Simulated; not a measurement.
## Mg2ZnO3: a bulk modulus from differences

The cell was found from a structure generator's guess, not taken from experiment.

The calculation used DFT PBE, scalar-relativistic, plane waves, PAW. Plane waves to 420 eV, a 12×12×12 mesh through Γ for the 6-atom cell and 0.02 eV Gaussian smearing; no spin polarisation.

```
CELL_PARAMETERS angstrom
-1.51490 1.51490 6.41278
1.51490 -1.51490 6.41278
1.51490 1.51490 -6.41278
ATOMIC_POSITIONS crystal
Mg 0.66561 0.66561 0.00000
Mg 0.33439 0.33439 0.00000
Zn 0.00000 0.00000 0.00000
O 0.16834 0.16834 0.00000
O 0.83166 0.83166 0.00000
O 0.50000 0.50000 0.00000
```

The cell was set to several volumes, with shape and atoms relaxed at each where symmetry leaves them free. Pressure is positive in compression, and energies count from the lowest row.

| row | V (Å³/atom) | P (GPa) | ΔE (meV/atom) | gap on mesh (eV) |
| --- | --- | --- | --- | --- |
| 1 | 8.634 | 25.91 | 85.1 | 2.97 |
| 2 | 8.928 | 17.80 | 45.2 | 2.77 |
| 3 | 9.223 | ? | ? | ? |
| 4 | 9.517 | 5.02 | 4.5 | 2.42 |
| 5 | 9.811 | 0.00 | 0.0 | 2.26 |
| 6 | 10.106 | -4.28 | 4.0 | 2.10 |
| 7 | 10.400 | -7.94 | 15.3 | 1.96 |
| 8 | 10.792 | -12.00 | 39.9 | 1.79 |

Question: Find B = −V·ΔP/ΔV from rows 4 and 6 and from rows 1 and 2, and from the two its slope B′ and its value B0 at zero pressure.

Answer: Rows 4 and 6 give −(9.517 + 10.106)/2 × (-4.28 − (5.02))/(10.106 − 9.517) = 154.9 GPa at a mean pressure of 0.37 GPa. Rows 1 and 2 give −(8.634 + 8.928)/2 × (17.80 − (25.91))/(8.928 − 8.634) = 242.2 GPa at a mean pressure of 21.86 GPa. So B′ = (242.2 − 154.9)/(21.86 − (0.37)) = 4.06 and B0 = 154.9 − 4.06 × (0.37) = 153.4 GPa. A third-order Birch–Murnaghan fit to all the energies gives B0 = 154.2 GPa and B′ = 4.3.

Question: Estimate the pressure and energy of row 3.

Answer: From row 5, V0 = 9.811 × (1 + (0.00)/153.4) = 9.811 Å³/atom. Murnaghan's form P = (B0/B′)·[(V0/V)^B′ − 1] gives (153.4/4.06) × [(9.811/9.223)^4.06 − 1] = 10.78 GPa; the computed pressure is 10.90 GPa, so the estimate is off by -0.12 GPa. The work of compression from row 4, with the mean of the two pressures, gives ΔE = 4.5 + (10.78 + 5.02)/2 × (9.517 − 9.223)/160.2 × 1000 = 19.0 meV/atom (1 eV/Å³ = 160.2 GPa); the computed value is 19.0 meV/atom.

Question: Fit the gap against pressure through the other rows and estimate it at the computed pressure of row 3.

Answer: Over the 7 rows the mean pressure is 3.5014 GPa and the mean gap is 2.324 eV. The sums of products of deviations are S_xx = 1153 and S_xy = 35.41, so the slope is 35.41/1153 = 0.03071 (r = 1.00, rms misfit 0.04 eV). At 10.90 GPa the line gives 2.324 + (0.03071) × (10.90 − 3.5014) = 2.55 eV. The computed value is 2.59 eV, so the line is off by -0.04 eV, no more than the largest miss among the fitted rows (0.06 eV).

Kohn–Sham gaps at this level usually fall short of measured ones. All volumes keep the k mesh of the relaxed cell. A later test with randomly moved atoms came back to the same energy, though modes that don't fit the test's cell weren't probed.

Wall times with 6 atoms in the input, where recorded: PBE cell relaxation, 18 s; PBE fixed-volume relaxation (7 runs), 25 to 31 s each. They ran on one thread of Intel Xeon 6975P-C (Granite Rapids). Launch command: `dft run input.yaml --threads 1 --pin off --max-ram 2560MiB --backend cpu --events-out ev --progress --plain --runs-dir out`. Each time covers all that its run computed. The hosts were shared, and the program was a development build.
